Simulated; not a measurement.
# A plane-wave run on Cs2NaYBr6

The input, for the program (plane waves, PAW):

```yaml
crystal:
  lattice:
    - [0.0, 5.567804, 5.567804]
    - [5.567804, 0.0, 5.567804]
    - [5.567804, 5.567804, 0.0]
  atoms:
    - { symbol: Cs, position: [0.25, 0.25, 0.25] }
    - { symbol: Cs, position: [0.75, 0.75, 0.75] }
    - { symbol: "Y", position: [0.0, 0.0, 0.0] }
    - { symbol: Br, position: [0.7561, 0.2439, 0.2439] }
    - { symbol: Br, position: [0.2439, 0.7561, 0.2439] }
    - { symbol: Br, position: [0.2439, 0.7561, 0.7561] }
    - { symbol: Br, position: [0.7561, 0.2439, 0.7561] }
    - { symbol: Br, position: [0.2439, 0.2439, 0.7561] }
    - { symbol: Br, position: [0.7561, 0.7561, 0.2439] }
    - { symbol: Na, position: [0.5, 0.5, 0.5] }
  symmetry: { tolerance: 0.0003 }
kpoints:
  mp_grid: { grid: [2, 2, 2], shift: [0, 0, 0] }
magnetization:
  spin_polarized: false
scf:
  occupations: { method: fermi_dirac }
hamiltonian:
  pseudopotentials: { kind: paw }
  xc: hse06
basis:
  ecutwfc: 420
  fft_grid_basis: typed
output:
  forces: true
  stress: true
  eigenvalues: true
  bader: true
  populations: true
  elf: true
  write_potential: true
  volumetric_format: npy
  dos:
    e_range: [-12, 8]
    de: 0.05
    projected: { site_lists: { Br: [Br], Cs: [Cs], Na: [Na], "Y": ["Y"] } }
    method: { smearing: { sigma: 0.1, scheme: gaussian } }
```

Command:

```sh
dft run input.yaml --threads 2 --pin off --max-ram 5120MiB --backend cpu --events-out ev --progress --plain --runs-dir out
```

Parts of the output:

```
Warning: output.stress: scf.convergence.dr2_threshold = 1e-7 eV (the SCF's general default) is looser than the 1e-9 eV advised for a printed stress (1e-10 eV for each atom of the cell: 10).
Warning: output.stress: scf.exx.energy_threshold = 1e-6 eV is looser than the 1e-7 eV advised for a stress under a hybrid functional (1e-8 eV for each atom of the cell: 10). Every SCF of the exchange loop can meet its threshold on dr2 while the loop round them stops early: no threshold on dr2 bounds what that leaves in the stress. Set scf.exx.energy_threshold to 1e-7 eV or tighter.
Pseudopotentials: kind: paw
Pseudopotential: Cs, paw, valence charge 9, recommended cutoff 420 eV (normal), Cs.paw
Pseudopotential: Y, paw, valence charge 11, recommended cutoff 420 eV (normal), Y.paw
Pseudopotential: Br, paw, valence charge 7, recommended cutoff 420 eV (normal), Br.paw
Pseudopotential: Na, paw, valence charge 9, recommended cutoff 420 eV (normal), Na.paw
Functional definition: HSE06
  exchange = pbe_x - a*pbe_x_sr(omega) + a*exact_x_sr(omega)
  correlation = pbe_c
Crystal: 10 atoms, lattice volume = 345.209 Å³
Basis set: ecut = 420 eV, 6735 PW (Γ), exchange–correlation on 108×108×108 points (8 copies of the dense FFT grid, shifted against one another)
Bands: 50, of which v1, the nominal top of the filled ones, is band 40 counted from 1 (39 counted from 0)
Symmetry: 48 space group operations
Space group: Fm-3m (ITA 225), of the structure as read, at distance tolerance 2.1e-3 Å
k-points: 3 of 8
Initial density: superposition of atomic densities (neutral atoms: chi_scale 0, normalization atom), corrected by the library's trained network
SCF iter   1: F=—  Δρ=1.13e-3  dr2=5.69e-3
SCF iter   2: F=—  Δρ=3.22e-4  dr2=6.22e-4  defer=4
SCF iter   3: F=-33394.0065 eV  Δρ=1.61e-4  dr2=2.52e-4  defer=4
SCF iter   1: F=—  Δρ=3.71e-3  dr2=7.34e-2
SCF iter   2: F=—  Δρ=1.59e-3  dr2=2.16e-2
SCF iter   3: F=—  Δρ=8.54e-4  dr2=3.35e-3
SCF iter   4: F=—  Δρ=5.90e-4  dr2=1.50e-3  defer=1
SCF iter   5: F=—  Δρ=1.92e-4  dr2=1.84e-4
SCF iter   6: F=—  Δρ=3.27e-5  dr2=1.77e-5
SCF iter   7: F=—  Δρ=4.59e-5  dr2=2.02e-5  defer=1
SCF iter   8: F=-33418.8461 eV  Δρ=6.61e-6  dr2=3.90e-7
hybrid outer 1: dexx = +1.710e-2 eV, tail = 4.99e-5 eV
SCF iter   1: F=—  Δρ=3.86e-5  dr2=2.02e-6
SCF iter   2: F=—  Δρ=1.65e-5  dr2=1.11e-6
SCF iter   3: F=—  Δρ=3.43e-6  dr2=4.03e-8
SCF iter   4: F=—  Δρ=2.71e-6  dr2=2.60e-8  defer=4
SCF iter   5: F=-33418.8476 eV  Δρ=7.28e-7  dr2=2.75e-9  defer=1
hybrid outer 2: dexx = +8.378e-7 eV, tail = 2.85e-8 eV, Δε = 2.32e-3 eV (about 4.95e-5 eV left of the loop's levels), ΔF = 3.25e-3 eV/Å (tail 1.08e-3)
SCF iter   1: F=—  Δρ=1.04e-6  dr2=3.58e-9
SCF iter   2: F=-33418.8476 eV  Δρ=2.05e-7  dr2=5.62e-11
hybrid outer 3: dexx = +4.039e-10 eV, tail = 1.33e-10 eV, Δε = 3.39e-5 eV (about 2.45e-6 eV left of the loop's levels), ΔF = 2.86e-5 eV/Å (tail 3.40e-5)
Free energy (F): -33418.8476 eV
Frozen-core exchange: fock
Harris-Foulkes:  -33418.8476 eV  (|F-HF|=7.28e-12)
Internal energy: -33418.8476 eV  (E = F + TS)
E sigma→0 (E₀):  -33418.8476 eV
Fermi energy:    4.6906 eV
--- Forces (eV/Å), atoms counted from 1 ---
  atom   1  Cs     0.0000     0.0000     0.0000
  atom   2  Cs     0.0000     0.0000     0.0000
  atom   3  Y      0.0000     0.0000     0.0000
  atom   4  Br     0.3533     0.0000     0.0000
  atom   5  Br     0.0000     0.3533     0.0000
  atom   6  Br    -0.3533     0.0000     0.0000
  atom   7  Br     0.0000    -0.3533     0.0000
  atom   8  Br     0.0000     0.0000     0.3533
  atom   9  Br     0.0000     0.0000    -0.3533
  atom  10  Na     0.0000     0.0000     0.0000
--- Stress (GPa, compression-positive) ---
        2.0585       0.0000       0.0000
        0.0000       2.0585       0.0000
        0.0000       0.0000       2.0585
  P = ⅓ Tr σ = 2.0585 GPa (20.585 kbar)
```

Origin: a known structure type with other elements, at an estimated volume, so it need not be a known compound. Caveats: the exchange threshold is loose for a stress; the SCF threshold is loose for a stress; hybrid functional on a coarse k mesh.

Q: How long did it run, and on what?

A: It took 68 s on 2 threads of Arm Neoverse V2, on a shared host, peak memory 2.2 GiB, starting from the program's own first density.
